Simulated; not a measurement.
# A plane-wave run on Na$_{3}$Ga$_{2}$

Input file of the program:

```yaml
crystal:
  lattice:
    - [0.0, 0.0, 4.588761]
    - [0.0, -6.288922, 2.294381]
    - [7.668061, 0.0, -2.294381]
  atoms:
    - { symbol: Na, position: [0.8107, 0.0, 0.0] }
    - { symbol: Na, position: [0.5607, 0.5, 0.5] }
    - { symbol: Na, position: [0.9391, 0.5332, 0.165] }
    - { symbol: Na, position: [0.3073, 0.4668, 0.835] }
    - { symbol: Na, position: [0.5241, 0.0332, 0.335] }
    - { symbol: Na, position: [0.2223, 0.9668, 0.665] }
    - { symbol: Ga, position: [0.5871, 0.7342, 0.9084] }
    - { symbol: Ga, position: [0.4129, 0.2658, 0.0916] }
    - { symbol: Ga, position: [0.4287, 0.2342, 0.5916] }
    - { symbol: Ga, position: [0.0713, 0.7658, 0.4084] }
  symmetry: { tolerance: 0.0003 }
kpoints:
  mp_grid: { grid: [6, 6, 6], shift: [0, 0, 0] }
  band_path:
    path:
      - [0.0, 0.0, 0.0]
      - [0.0, -0.5, 0.0]
      - [0.0, -0.5, -0.5]
      - [0.0, 0.0, -0.5]
      - [0.0, 0.0, 0.0]
      - [0.61131415, 0.30565708, -0.30565708]
      - [0.38868585, -0.30565708, -0.69434292]
      - [0.0, -0.5, -0.5]
      - [0.0, -0.5, 0.0]
      - [0.47821403, -0.26089299, -0.23910701]
      - [0.52178597, 0.26089299, -0.76089299]
    npoints: 6
magnetization:
  spin_polarized: false
scf:
  occupations: { method: fermi_dirac, width: 0.0403 }
  lower_state_search: "off"
  max_iter: 200
hamiltonian:
  pseudopotentials: { kind: paw }
  xc: pbe
basis:
  ecutwfc: 420
  fft_grid_basis: typed
output:
  forces: true
  stress: true
  eigenvalues: true
  bader: true
  populations: true
  elf: true
  write_potential: true
  volumetric_format: npy
  dos:
    e_range: [-12, 8]
    de: 0.05
    projected: { site_lists: { Ga: [Ga], Na: [Na] } }
checkpoint:
  read: saved_state
```

The run starts from an earlier solution of this cell. 

Output (shortened):

```
Pseudopotentials: kind: paw
Pseudopotential: Na, paw, valence charge 9, recommended cutoff 420 eV (normal), Na.paw
Pseudopotential: Ga, paw, valence charge 13, recommended cutoff 420 eV (normal), Ga.paw
Functional definition: PBE
  exchange = pbe_x(kappa = kappa, mu = beta*pi^2/3)
  correlation = pbe_c(beta = beta)
Crystal: 10 atoms, lattice volume = 221.288 Å³
Basis set: ecut = 420 eV, 4319 PW (Γ), exchange–correlation on 64×90×108 points (8 copies of the dense FFT grid, shifted against one another)
Bands: 64, of which v1, the nominal top of the filled ones, is band 53 counted from 1 (52 counted from 0)
Symmetry: 4 space group operations
Space group: Fdd2 (ITA 43), of the structure as read, at distance tolerance 1.8e-3 Å
k-points: 46 of 216 (time reversal used)
Initial density: read from a saved state, or passed on in memory by an earlier SCF of this step, an earlier step, the calling program or the single point that the run made first
Functional: x = pbe(κ = 0.804, μ = 0.2195), c = pbe(β = 0.0667)
SCF iter   1: F=—  Δρ=5.69e-4  dr2=8.98e-4
SCF iter   2: F=—  Δρ=3.69e-4  dr2=4.52e-4
SCF iter   3: F=—  Δρ=8.90e-5  dr2=2.99e-5
SCF iter   4: F=—  Δρ=4.07e-5  dr2=5.70e-6
SCF iter   5: F=—  Δρ=2.29e-5  dr2=1.42e-6
SCF iter   6: F=—  Δρ=1.09e-5  dr2=3.65e-7
SCF iter   7: F=-24041.2242 eV  Δρ=2.69e-6  dr2=3.16e-8
Free energy (F): -24041.2242 eV
Harris-Foulkes:  -24041.2242 eV  (|F-HF|=4.00e-9)
Internal energy: -24041.2017 eV  (E = F + TS)
E sigma→0 (E₀):  -24041.2130 eV
Entropy (-TS):   -0.0225 eV (-2.245 meV/atom)
Fermi energy:    5.4354 eV
--- Forces (eV/Å), atoms counted from 1 ---
  atom   1  Na     0.0000     0.0000     3.6384
  atom   2  Na     0.0000     0.0000     3.6384
  atom   3  Na     0.6896     1.1256    -1.2062
  atom   4  Na    -0.6896    -1.1256    -1.2062
  atom   5  Na    -0.6896     1.1256    -1.2062
  atom   6  Na     0.6896    -1.1256    -1.2062
  atom   7  Ga    -0.5848     0.8076    -0.6130
  atom   8  Ga     0.5848    -0.8076    -0.6130
  atom   9  Ga     0.5848     0.8076    -0.6130
  atom  10  Ga    -0.5848    -0.8076    -0.6130
--- Stress (GPa, compression-positive) ---
       16.8235       0.0000       0.0000
        0.0000      20.0321       0.0000
        0.0000       0.0000      11.5711
  P = ⅓ Tr σ = 16.1423 GPa (161.423 kbar)
--- Löwdin populations: 10 sites ---
  site symbol       q [e]
     0     Na      8.3154
     1     Na      8.3154
     2     Na      8.3229
     3     Na      8.3229
     4     Na      8.3229
     5     Na      8.3229
     6     Ga     13.9835
     7     Ga     13.9835
     8     Ga     13.9835
     9     Ga     13.9835
  spilling = 0.0014 (of n_electrons = 106.0000)
--- Bader charges: 10 sites ---
  site symbol  charge [e]  shift [e]
     0     Na      0.6620     0.0004
     1     Na      0.6619     0.0004
     2     Na      0.6447     0.0004
     3     Na      0.6447     0.0004
     4     Na      0.6447     0.0004
     5     Na      0.6447     0.0004
     6     Ga     -0.9757     0.0007
     7     Ga     -0.9757     0.0007
     8     Ga     -0.9756     0.0007
     9     Ga     -0.9757     0.0007
```

Origin: a known structure type with other elements, at an estimated volume, so it need not be a known compound. Caveats: atoms or cell far from equilibrium.

The run behind this (10 atoms in its input) took 3.8 min of wall time on one thread (processor not recorded). The program was a development build.
